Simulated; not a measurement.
The cell is an ordered 6-atom cell of Zn3SO2 on the zincblende lattice (I-4m2); cell and atoms were relaxed with r2SCAN. The symmetry is I-4m2 (No. 119, tetragonal); a = 3.489 Å, c = 13.793 Å in the conventional setting, 13.99 Å³ an atom. O has 4 Zn at 2.00–2.02 Å; Zn has 4 O at 2.00 Å; Zn has 2 O at 2.02 Å and 2 S at 2.28 Å; S has 4 Zn at 2.28 Å.

```xyz
6
Lattice="-1.7446 1.7446 6.8967 1.7446 -1.7446 6.8967 1.7446 1.7446 -6.8967" Properties=species:S:1:pos:R:3 pbc="T T T"
O     0.0000    0.0000    2.4801
Zn    0.0000    1.7446    3.4484
O     0.0000    0.0000   11.3133
Zn    1.7446    0.0000    5.4329
S     0.0000    0.0000    6.8967
Zn    1.7446    0.0000    1.4638
```

3 runs of the program on this cell differ in the functional (and in the settings that go with it). Levels are in eV from each run's valence top; v1 is the last filled band, c1 the first empty one.

Run A, mean stress 0.0 GPa (compression positive):
```tsv
point	v5	v3	v1	c1	c2	c3
Γ	-1.83	-0.44	-0.02	0.98	4.91	5.75
X	-3.33	-2.56	-2.27	4.40	5.45	6.16
P	-3.20	-2.50	-2.30	4.77	4.87	6.18
N	-2.01	-1.84	0.00	3.82	5.51	5.62
M	-1.56	-1.50	-0.15	2.93	3.39	5.48
S	-1.93	-1.45	0.00	3.69	5.48	5.78
```

Run B, mean stress +1.7 GPa (compression positive):
```tsv
point	v5	v3	v1	c1	c2	c3
Γ	-2.19	-0.71	-0.09	1.75	5.73	6.45
X	-3.68	-3.00	-2.49	5.11	6.21	7.12
P	-3.55	-2.75	-2.50	5.51	5.59	7.14
N	-2.29	-2.28	0.00	4.69	6.45	6.53
M	-2.04	-1.90	-0.20	3.74	4.17	6.16
S	-2.37	-1.73	0.00	4.57	6.35	6.75
```

Run C, mean stress +1.4 GPa (compression positive):
```tsv
point	v5	v3	v1	c1	c2	c3
Γ	-2.21	-0.71	-0.08	2.42	6.46	7.17
X	-3.72	-3.03	-2.50	5.83	6.94	7.86
P	-3.58	-2.77	-2.52	6.23	6.32	7.89
N	-2.32	-2.30	0.00	5.42	7.19	7.27
M	-2.07	-1.92	-0.20	4.47	4.89	6.87
S	-2.39	-1.75	0.00	5.29	7.09	7.50
```

Task: Match the runs to r2SCAN, HSE06, PBE0.

Result: A is r2SCAN, B is HSE06, C is PBE0. In order of the gap: r2SCAN 0.98, HSE06 1.75, PBE0 2.42 eV. The stress vanishes for r2SCAN, which relaxed the cell.

The cell comes from a prototype generator: it can be a known phase or a hypothetical one. Spin polarisation is off.

The stress of a hybrid is loosely converged in these runs.

Wall times with 6 atoms in the input: PBE band structure, 26 s; r2SCAN single point, 42 s; PBE relaxation, 2.8 min; r2SCAN relaxation, 5.6 min; HSE06 single point, 8 min; PBE0 single point, 9 min. They ran on 4 threads of Arm Neoverse N1. Launch command: `dft run input.yaml --threads 4 --pin off --max-ram 5529MiB --backend cpu --events-out ev --progress --plain --runs-dir out`. Each time covers all that its run computed. The hosts were shared, and the program was a development build.
